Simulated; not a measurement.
# LaTe (rocksalt): equation of state

The task here is to estimate one member of a computed series from the others.

Program: an electronic-structure code. Level of theory: DFT HSE06, scalar-relativistic, plane waves, PAW. These are calculated values, not measurements.

## The structure to begin with

Symmetry: Fm-3m, No. 225, cubic system. The conventional cell has a = 6.454 Å, b = 6.454 Å, c = 6.454 Å, α = 90.00°, β = 90.00°, γ = 90.00°. La (site symmetry m-3m) has 6 Te at 3.23 Å as nearest neighbours. Te (site symmetry m-3m) is surrounded by 6 La at 3.23 Å.

As a file:

```
La Te
1.0
     0.00000    3.22700    3.22700
     3.22700    0.00000    3.22700
     3.22700    3.22700    0.00000
La Te
1 1
Direct
  0.50000 0.50000 0.50000
  0.00000 0.00000 0.00000
```

An earlier run at HSE06 left this cell at 33.604 Å³/atom and 0.00 GPa (6×6×6 mesh).

Volume factors to run: 0.980, 1.020, 0.960, 1.040.

Set-up of the first run:

input.yaml reads:

```yaml
crystal:
  lattice:
    - [0.0, 3.2053374831, 3.2053374831]
    - [3.2053374831, 0.0, 3.2053374831]
    - [3.2053374831, 3.2053374831, 0.0]
  atoms:
    - { symbol: La, position: [0.5, 0.5, 0.5] }
    - { symbol: Te, position: [0.0, 0.0, 0.0] }
basis:
  ecutwfc: 420
  ecutrho_ratio: 4
kpoints:
  mp_grid: { grid: [6, 6, 6] }
hamiltonian:
  xc: hse06
scf:
  occupations: { method: gaussian, width: 0.05 }
output:
  forces: true
  stress: true
  eigenvalues: true
```

Started as:

```bash
$ dft run input.yaml --threads 4 --pin off --max-ram 8192MiB --backend cpu --events-out ev --progress --plain --runs-dir out
```

Among the steps run: Volume × 0.980; Volume × 1.020; At 0.960 of the relaxed volume; Volume × 1.040.

One of the session's tables, all rows but one given; the rest of the session is left out.

It belongs to the step «Energy and pressure against volume». 

```
volume (Å³/atom)  energy (meV/atom)  pressure (GPa)
          32.260              10.89            2.69
          32.932                  ?               ?
          33.604               0.00            0.00
          34.276               2.44           -1.14
          34.949               9.40           -2.16
```

**Question.** Estimate the row for volume (Å³/atom) = 32.932.

Worked estimate for «energy (meV/atom)». A straight line through the neighbours (32.260, 10.89) and (33.604, 0.00) gives 10.89 + (0.00 − 10.89) × (32.932 − 32.260) / (33.604 − 32.260) = 5.44; a parabola fitted to 3 rows on both sides gives 2.82.

The run gave: energy (meV/atom): 2.63; pressure (GPa): 1.27. In «energy (meV/atom)» the line misses by +2.81 and the parabola by +0.19.

Limits of these values: The program warned that the SCF threshold is loose for the stress of this hybrid run. For a metal under a hybrid functional this mesh is coarse. Warnings in the runs' records: filled band counts differ across k points, stress scf threshold loose, stress exchange threshold loose.

Time and hardware: 5 of the runs behind this (HSE06 single point; inputs of 2 atoms) took 23 s to 2.6 min of wall time each (median 24 s), on 4 threads of Arm Neoverse V2. The hosts were shared, and the program was a development build.
